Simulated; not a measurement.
Input and command of a plane-wave DFT calculation:

```yaml
crystal:
  lattice:
    - [0.0, 3.5012098048, 3.5012098048]
    - [3.5012098048, 0.0, 3.5012098048]
    - [3.5012098048, 3.5012098048, 0.0]
  atoms:
    - { symbol: Se, position: [0.0, 0.0, 0.0], spin: 0.18 }
    - { symbol: Se, position: [0.25, 0.25, 0.25], spin: 0.18 }
    - { symbol: O, position: [0.625, 0.625, 0.625], spin: 1.66 }
    - { symbol: O, position: [0.125, 0.625, 0.625], spin: 1.66 }
    - { symbol: O, position: [0.625, 0.625, 0.125], spin: 1.66 }
    - { symbol: O, position: [0.625, 0.125, 0.625], spin: 1.66 }
basis:
  ecutwfc: 420
kpoints:
  mp_grid: { grid: [4, 4, 4] }
hamiltonian:
  xc: pbe
scf:
  occupations: { method: gaussian, width: 0.1 }
  lower_state_search: "off"
output:
  forces: true
  stress: true
  eigenvalues: true
  populations: true
magnetization:
  spin_polarized: true
relax:
  adjacent_minimum: "off"
  f_tol: 0.04
  max_steps: 70
  cell: { stress_tol: 0.4 }
```

```bash
dft run input.yaml --threads 1 --pin off --max-ram 2560MiB --backend cpu --events-out ev --progress --plain --runs-dir out
```

Processor: Intel(R) Xeon(R) 6975P-C (Granite Rapids), 1 thread, on a host shared with other jobs.

Q: Estimate time, memory and problem size.

A: About 13 s on 1 thread of Intel(R) Xeon(R) 6975P-C (Granite Rapids), on a shared host, peak memory 0.42 GiB. It solves 38 bands at 8 k points (the mesh reduced by the symmetry that the task leaves, which can be less than the crystal's) with about 1411 plane waves (on the last cell), in 53 SCF iterations over 7 ionic steps.
